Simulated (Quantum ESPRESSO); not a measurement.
Here is a Quantum ESPRESSO 7.5 calculation.

The input pw.in:

```
&CONTROL
  calculation = 'scf'
  prefix = 'pwscf'
  outdir = './tmp'
  pseudo_dir = './pseudo'
  tprnfor = .true.
  disk_io = 'nowf'
/
&SYSTEM
  ibrav = 0
  nat = 3
  ntyp = 2
  ecutwfc = 45
  ecutrho = 360
  nbnd = 22
  occupations = 'smearing'
  smearing = 'gaussian'
  degauss = 0.00183747
  nosym = .true.
/
&ELECTRONS
  conv_thr = 7.5d-07
  electron_maxstep = 100
  mixing_beta = 0.3
  mixing_ndim = 12
  diago_david_ndim = 3
  startingpot = 'file'
/
ATOMIC_SPECIES
V     50.9415 v_lda_v1.4.uspp.F.UPF
S     32.0600 s_lda_v1.4.uspp.F.UPF
CELL_PARAMETERS angstrom
   0.0000000000    2.9120647800    2.9120647800
   2.9120647800    0.0000000000    2.9120647800
   2.9120647800    2.9120647800    0.0000000000
ATOMIC_POSITIONS crystal
V      0.0000000000    0.0000000000    0.0000000000
S      0.2500000000    0.2500000000    0.2500000000
S      0.7500000000    0.7500000000    0.7500000000
K_POINTS automatic
4 4 4 0 0 0
HUBBARD {ortho-atomic}
U V-3d 4.0
```

start.in

```
&CONTROL
  calculation = 'scf'
  prefix = 'pwscf'
  outdir = './tmp'
  pseudo_dir = './pseudo'
  disk_io = 'nowf'
/
&SYSTEM
  ibrav = 0
  nat = 3
  ntyp = 2
  ecutwfc = 45
  ecutrho = 360
  nbnd = 22
  occupations = 'smearing'
  smearing = 'gaussian'
  degauss = 0.00183747
  nosym = .true.
/
&ELECTRONS
  conv_thr = 7.5d-07
  electron_maxstep = 1
  mixing_beta = 0.3
  mixing_ndim = 12
  diago_david_ndim = 3
  scf_must_converge = .false.
/
ATOMIC_SPECIES
V     50.9415 v_lda_v1.4.uspp.F.UPF
S     32.0600 s_lda_v1.4.uspp.F.UPF
CELL_PARAMETERS angstrom
   0.0000000000    2.9120647800    2.9120647800
   2.9120647800    0.0000000000    2.9120647800
   2.9120647800    2.9120647800    0.0000000000
ATOMIC_POSITIONS crystal
V      0.0000000000    0.0000000000    0.0000000000
S      0.2500000000    0.2500000000    0.2500000000
S      0.7500000000    0.7500000000    0.7500000000
K_POINTS automatic
4 4 4 0 0 0
HUBBARD {ortho-atomic}
U V-3d 4.0
```

The input occup.txt:

```
 0.1227  0.1975 -0.0128  0.0148 -0.0833
 0.1975  0.3177 -0.0205  0.0237 -0.1340
-0.0128 -0.0205  0.0013 -0.0015  0.0087
 0.0148  0.0237 -0.0015  0.0018 -0.0100
-0.0833 -0.1340  0.0087 -0.0100  0.0565
 0.0000  0.0000  0.0000  0.0000  0.0000
 0.0000  0.0000  0.0000  0.0000  0.0000
 0.0000  0.0000  0.0000  0.0000  0.0000
 0.0000  0.0000  0.0000  0.0000  0.0000
 0.0000  0.0000  0.0000  0.0000  0.0000
 0.0000  0.0000  0.0000  0.0000  0.0000
 0.0000  0.0000  0.0000  0.0000  0.0000
 0.0000  0.0000  0.0000  0.0000  0.0000
 0.0000  0.0000  0.0000  0.0000  0.0000
 0.0000  0.0000  0.0000  0.0000  0.0000
```

Potentials or basis: GBRV 1.5 LDA.

The run is started by

```bash
$ OMP_NUM_THREADS=1 pw.x -in start.in > start.out
$ cp occup.txt tmp/pwscf.save/occup.txt
$ OMP_NUM_THREADS=1 pw.x -in pw.in > pw.out
```

Q: Predict the band gap on the k mesh.

A: None (metal or under the smearing width).

Eigenvalues of the final occupation matrices:
| site | spin | trace | eigenvalues |
| --- | --- | --- | --- |
| V 1 3d | each | 1.87 | 0.06 0.31 0.36 0.43 0.70 |

Caveat: the k mesh is coarse (spacing up to 0.47 Å⁻¹), so the values aren't converged; the run has no spin polarisation; U without spin polarisation on a metal has little footing.

The LDA+U single point behind this (3 atoms in its input) needed 2 min of wall time on one thread of Arm Neoverse V1. The host was shared with other jobs, which can slow a run.
